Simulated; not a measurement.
Computed with an electronic-structure code, DFT PBE, scalar-relativistic, plane waves, PAW. Cutoff 420 eV, Γ-centred meshes of about 0.25 Å⁻¹ or finer for metals and 0.3 Å⁻¹ for insulators (2π included), Gaussian smearing. No spin polarisation.

Relaxed structures of Hf4Ge2W, with energies over the first row. Coordination counts Hf or W atoms around Ge (for each partner element, those within 1.25 times its shortest distance or 1.15 times the sum of covalent radii, where it is the nearest in units of that sum or under 1.3; a plus sign parts groups by distance over the sum of covalent radii; a slash parts the counts of unlike sites).

| # | form | sites | V (Å³/atom) | coordination | ΔE (meV/atom) |
| --- | --- | --- | --- | --- | --- |
| 1 | I4/mmm | Hf 4e, 4e; Ge 4e; W 2a | 19.0 | Ge 10 | 0 |
| 2 | P4/nmm | Hf 2c, 2c, 2c, 2c; Ge 2c, 2c; W 2c | 19.0 | Ge 10/8+2 | 11 |
| 3 | I4/mcm | Hf 16k; Ge 8h; W 4b | 19.7 | Ge 10 | 120 |
| 4 | P4/mmm | Hf 4j; Ge 2e; W 1b | 19.8 | Ge 8+2 | 143 |

A further structure, relaxed alike:

```cif
data_structure
_symmetry_space_group_name_H-M 'P4/mmm'
_symmetry_Int_Tables_number 123
_cell_length_a 4.4190
_cell_length_b 4.4190
_cell_length_c 7.1958
_cell_angle_alpha 90.000
_cell_angle_beta 90.000
_cell_angle_gamma 90.000
_cell_volume 140.51
loop_
_atom_site_label
_atom_site_type_symbol
_atom_site_symmetry_multiplicity
_atom_site_Wyckoff_symbol
_atom_site_fract_x
_atom_site_fract_y
_atom_site_fract_z
_atom_site_occupancy
Hf1 Hf 4 i 0.00000 0.50000 0.24376 1
Ge1 Ge 1 c 0.50000 0.50000 0.00000 1
Ge2 Ge 1 d 0.50000 0.50000 0.50000 1
W1 W 1 b 0.00000 0.00000 0.50000 1
```

Question: Where does it fall in the ranking, and at what energy?

Answer: It falls between rows 2 and 3, 105 meV/atom above row 1, with space group P4/mmm (No. 123) and 20.1 Å³/atom. Counting Hf or W atoms around Ge, this cell has Ge 8/8+4 and row 1 has Ge 10. Hf has 4 Ge at 2.82–2.88 Å, 2 W at 2.88 Å, 4 Hf at 3.12 Å and 2 Hf at 3.51–3.69 Å; Ge on its first site has 8 Hf at 2.82 Å and 2 Ge at 3.60 Å; Ge on its second site is surrounded by 8 Hf at 2.88 Å, 4 W at 3.12 Å and 2 Ge at 3.60 Å; W has 8 Hf at 2.88 Å and 4 Ge at 3.12 Å.

The k mesh leaves some 4 meV/atom of noise in the energy of each metallic cell. Spin–orbit coupling, which can matter for Hf and W, is left out. With atoms moved at random, row 1 came back. Row 2, row 3, row 4 and the further cell had no clear such test and can be saddle points.

Run times: 5 of the runs behind this (PBE cell relaxation; inputs of 7 to 14 atoms) needed 3.2 to 20 min of wall time each (median 10 min), on one thread of Intel Xeon at 2.7 GHz. Launch command: `dft run input.yaml --threads 1 --pin off --max-ram 2560MiB --backend cpu --events-out ev --progress --plain --runs-dir out`. The hosts were shared with other jobs. The program was a development build.
